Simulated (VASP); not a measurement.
Wanted: the native input for a VASP 6.6.1 run.

```
Task                   : single point
Functional             : PBE
Potentials or basis    : VASP PAW PBE potentials, release 64 (Ti_sv, S)
Cutoff                 : 520 eV
k mesh                 : 6 × 6 × 6
Occupations            : gaussian, width 0.05 eV
Spin                   : collinear spin, ferromagnetic start
Starting moments       : [1.0, 0.0] μB
Fixed moment           : 2 μB
Hubbard terms          : Ti d U = 6 eV
Further INCAR settings : ALGO = Normal; EDIFF = 1e-06; NBANDS = 20
```

The structure of TiS lies in POSCAR:

```
TiS
1.0
    0.0000000000      2.9609647500      2.9609647500
    2.9609647500      0.0000000000      2.9609647500
    2.9609647500      2.9609647500      0.0000000000
Ti S
1 1
Direct
    0.0000000000      0.0000000000      0.0000000000
    0.2500000000      0.2500000000      0.2500000000
```

The cell comes from a database or a generator and needn't be the stable form of this composition.

The input as run:

INCAR

```
SYSTEM = TiS
ALGO = Normal
EDIFF = 1E-6
ENCUT = 520
GGA = PE
ISIF = 2
ISMEAR = 0
ISPIN = 2
LASPH = .TRUE.
LCHARG = .FALSE.
LDAU = .TRUE.
LDAUJ = 0 0
LDAUL = 2 -1
LDAUPRINT = 1
LDAUTYPE = 2
LDAUU = 6 0
LMAXMIX = 4
LORBIT = 11
LREAL = .FALSE.
LWAVE = .FALSE.
MAGMOM = 1 0
NBANDS = 20
NELM = 100
NUPDOWN = 2
PREC = Accurate
SIGMA = 0.05
```

KPOINTS

```
k-points
0
G
  6 6 6
  0 0 0
```

Potentials or basis: VASP PAW PBE potentials, release 64 (Ti_sv, S).

Command:

```console
$ cat potpaw_PBE.64/Ti_sv/POTCAR potpaw_PBE.64/S/POTCAR > POTCAR
$ mpirun -np 1 vasp_std > vasp.out
```

Results of the run:

The pressure is 1.8 GPa, the net moment is 2.00 μB per cell and the site moments are Ti +1.73; S -0.03 μB. The valence electrons inside the program's atomic spheres are Ti 10.14; S 3.80.

Caveat: the total moment is fixed, so each spin has its own Fermi level.

It took 21 s on 1 thread of Intel(R) Xeon(R) Platinum 8488C (Sapphire Rapids), with other jobs on the host, peak memory 0.2 GiB.
